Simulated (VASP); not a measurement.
BaO: single point with PBE

BaO:

```
Ba O
1.0
     4.70305    0.00000    0.00000
    -2.35152    4.07296    0.00000
     0.00000    0.00000    5.78350
Ba O
2 2
Direct
  0.33333 0.66667 0.25000
  0.66667 0.33333 0.75000
  0.66667 0.33333 0.25000
  0.33333 0.66667 0.75000
```

The cell was built by a generator and needn't be a form met in nature.

The cell isn't the ideal one: hydrostatic strain +3.7%.

- Program: VASP 6.6.1
- Task: single point
- Functional: PBE
- Potentials or basis: VASP PAW PBE potentials, release 64 (Ba_sv, O)
- Cutoff: 520 eV
- k mesh: 6 × 6 × 6
- Occupations: fermi-dirac, width 0.02 eV
- Spin: no spin polarisation
- Dipole correction: no
- Further INCAR settings: ALGO = Fast; EDIFF = 1e-07; NBANDS = 24

```yaml
Pressure: -3.4 GPa
Band_gap_on_the_k_mesh: 2.20 eV, indirect (least direct gap 2.21 eV)
```

Levels at points of the mesh, in eV from the valence-band top:
```tsv
k point	band 14	band 15	band 16	band 17	band 18	band 19
(0.00, 0.00, 0.00)	-0.77	-0.16	-0.01	2.20	4.68	4.68
(0.50, 0.00, 0.00)	-0.29	-0.20	-0.16	3.48	3.65	3.77
(0.00, 0.00, 0.50)	-0.99	-0.98	-0.98	3.58	3.58	6.01
(0.50, 0.00, 0.50)	-0.79	-0.31	-0.31	3.90	3.90	5.76
```

Run time: 110 s on 1 thread of Intel(R) Xeon(R) Platinum 8259CL CPU @ 2.50GHz (Skylake/Cascade Lake) (shared host), peak memory 0.27 GiB.

Caveat: spin-orbit coupling is left out, which moves the levels of the heavy elements. A k mesh can miss the band edges.
